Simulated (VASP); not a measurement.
# N₂: screened Coulomb integrals of an active space by constrained RPA: how much room the molecule needs

N₂, molecule in box, 2 atoms in the cell. PBE, constrained RPA for the effective Coulomb interaction; PAW potentials N_GW (PBE set).

| Room added around the molecule (Å) | Empty bands asked for | Screened Coulomb integral, mean over all pairs of target states (eV) | Bare Coulomb integral, mean over all pairs (eV) | Time (s) |
|---|---|---|---|---|
| 5 | 51 | 10.73 | 13.69 | 3.2 |
| 7 | 130 | 10.85 | 13.45 | 7.6 |
| 9 | 263 | 10.81 | 13.34 | 24 |
| 11 | 465 | 10.80 | 13.31 | 83 |

Limits: rows 3, 4: bands 6 and 7 have equal energies, and equal levels are mixed arbitrarily, so single integrals with them aren't fixed.

## Input of the first row

INCAR.step1:
```
  ALGO = Normal
  EDIFF = 1E-7
  ENCUT = 420
  GGA = PE
  ISMEAR = -1
  LASPH = T
  LCHARG = F
  LWAVE = T
  NELM = 150
  PREC = Accurate
  SIGMA = 0.02
```

INCAR.step2, as INCAR.step1 but for:
```
- NELM = 150
+ LOPTICS = T
+ NBANDS = 56
+ NELM = 40
+ NELMIN = 12
```

INCAR.step3:
```
  ALGO = CRPA
  ENCUT = 420
  ENCUTGW = 80
  GGA = PE
  ISMEAR = -1
  LASPH = T
  LCHARG = F
  LOCALIZED_BASIS = BLOCH
  LWAVE = F
  NBANDS = 56
  NCRPA_BANDS = 5 6 7
  NTARGET_STATES = 5 6 7
  PREC = Accurate
  PRECFOCK = Fast
  SIGMA = 0.02
```

KPOINTS:
```
k-points
0
Gamma
  1 1 1
```

POSCAR:
```
N
1.0
    5.9300000000      0.0000000000      0.0000000000
    0.0000000000      5.3000000000      0.0000000000
    0.0000000000      0.0000000000      5.4800000000
N
2
Direct
    0.5784991600      0.4716415100      0.5437591200
    0.4215008400      0.5283584900      0.4562408800
```

Commands (each step's output is kept before the next begins):
```
cat potpaw_PBE.64/N_GW/POTCAR > POTCAR
cp INCAR.step1 INCAR
mpirun -np 8 vasp_std > vasp.out
cp INCAR.step2 INCAR
mpirun -np 8 vasp_std > vasp.out
cp INCAR.step3 INCAR
mpirun -np 8 vasp_std > vasp.out
```

VASP 6.6.1 took 3.2 s on 8 cores (AMD EPYC 9R45 (Zen 5)), a shared host.
